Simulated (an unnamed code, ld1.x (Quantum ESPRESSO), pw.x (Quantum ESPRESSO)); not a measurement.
**Equation-of-state test of one RRKJ potential (lithium)**

```
Element                 : lithium (Li)
Generator               : ld1.x (Quantum ESPRESSO) 7.5
Type                    : norm-conserving RRKJ (Kleinman–Bylander form)
Functional              : PBEsol
Relativity              : scalar-relativistic
Frozen core             : [He]
Valence charge          : 1
Reference configuration : 2s1 2p0
Partial waves           : 2p (bound, empty): rc 4.20 bohr; 3d channel at 0.1 Ry: rc 3.95 bohr; 2s (bound): rc 1.95 bohr
Local potential         : the s channel
Core correction         : a·sin(br)/r model core inside 1.25 bohr
rho0                    : 0.005
```

Crystal test: fcc Li in pw.x 7.5, no spin, 13³ k-points, Fermi–Dirac smearing 0.01 Ry, cutoffs 50/200 Ry. The reference is all-electron LAPW (unnamed code) with the same functional, mesh and smearing; V0 and B0 come from Birch–Murnaghan fits to the pressures at five volumes. Errors are pseudo minus all-electron; Δ is the rms difference of the E(V) curves that follow from these fits, minima aligned, over ±6 % about the mean V0. Mesh and smearing are coarse, so the numbers serve the comparison and aren't converged zero-temperature values; the lattice is a test structure that the element need not adopt.

| V (Å³/atom) | P all-electron (GPa) | P pseudo (GPa) |
| --- | --- | --- |
| 19.310 | 0.70 | -0.17 |
| 19.818 | 0.30 | -0.48 |
| 20.326 | -0.05 | -0.76 |
| 20.834 | -0.37 | -1.01 |
| 21.342 | -0.65 | -1.24 |

All-electron: a0 = 4.327 Å (V0 = 20.25 Å³/atom), B0 = 13.5 GPa.

Pseudopotential: mean pressure error (GPa): -0.72. The pressure does not cross zero within the volumes sampled, so no fit is given. The largest radius (4.20 bohr) exceeds half the bond length (2.89 bohr), so the spheres overlap, which is one possible source of error among others. This is a poor potential for the solid.

At the middle volume, how do free energy and pressure move when the wave cutoff is lowered (ecutrho kept at four times it)?

```tsv
cutoff (Ry)	shift of F (meV/atom)	shift of P (GPa)
22	+1.0	+0.05
30	+0.3	+0.02
40	-0.3	+0.01
```

Input at the middle volume:

```
&control
  calculation='scf', prefix='x', pseudo_dir='./', outdir='./tmp', tstress=.true., disk_io='none'
/
&system
  ibrav=0, nat=1, ntyp=1, ecutwfc=50, ecutrho=200, nbnd=7,
  occupations='smearing', smearing='fd', degauss=0.01
/
&electrons
  conv_thr=1e-09, mixing_beta=0.4, electron_maxstep=70
/
ATOMIC_SPECIES
Li 1.0 Li.UPF
CELL_PARAMETERS angstrom
  0.00000000 2.16607742 2.16607742
  2.16607742 0.00000000 2.16607742
  2.16607742 2.16607742 0.00000000
ATOMIC_POSITIONS crystal
Li 0.0000 0.0000 0.0000
K_POINTS automatic
13 13 13 0 0 0
```

```bash
pw.x < Li.scf.in > Li.scf.out
```

Lines of the output:

```
Message from routine setup:
     using ibrav=0 with symmetry is DISCOURAGED, use correct ibrav instead
     lattice parameter (alat)  =       5.7888  a.u.
     unit-cell volume          =     137.1666 (a.u.)^3
     number of electrons       =         1.00
     number of Kohn-Sham states=            7
     kinetic-energy cutoff     =      50.0000  Ry
     charge density cutoff     =     200.0000  Ry
     scf convergence threshold =      1.0E-09
     Exchange-correlation= PBESOL
     number of k points=    84  Fermi-Dirac smearing, width (Ry)=  0.0100
     iteration #  1     ecut=    50.00 Ry     beta= 0.40
     total energy              =      -0.81552180 Ry
     estimated scf accuracy    <       0.00040944 Ry
     iteration #  2     ecut=    50.00 Ry     beta= 0.40
     total energy              =      -0.81548022 Ry
     estimated scf accuracy    <       0.00014489 Ry
     iteration #  3     ecut=    50.00 Ry     beta= 0.40
     total energy              =      -0.81548078 Ry
     estimated scf accuracy    <       0.00000001 Ry
     iteration #  4     ecut=    50.00 Ry     beta= 0.40
     the Fermi energy is     0.4541 ev
!    total energy              =      -0.81548079 Ry
     estimated scf accuracy    <          8.6E-10 Ry
     smearing contrib. (-TS)   =      -0.00232001 Ry
     The total energy is F=E-TS. E is the sum of the following terms:
     one-electron contribution =       0.41610871 Ry
     hartree contribution      =       0.00146882 Ry
     xc contribution           =      -0.67069263 Ry
     ewald contribution        =      -0.56004567 Ry
     convergence has been achieved in   4 iterations
          total   stress  (Ry/bohr**3)                   (kbar)     P=       -7.60
     Message from routine punch:
     Nothing written, as per user request (disk_io='none')
```

The run at the middle volume (84 k-points, 4 iterations) took about 4.9 s on one core of a shared host (Neoverse-V1, 32 threads, 247 GiB, load 16).
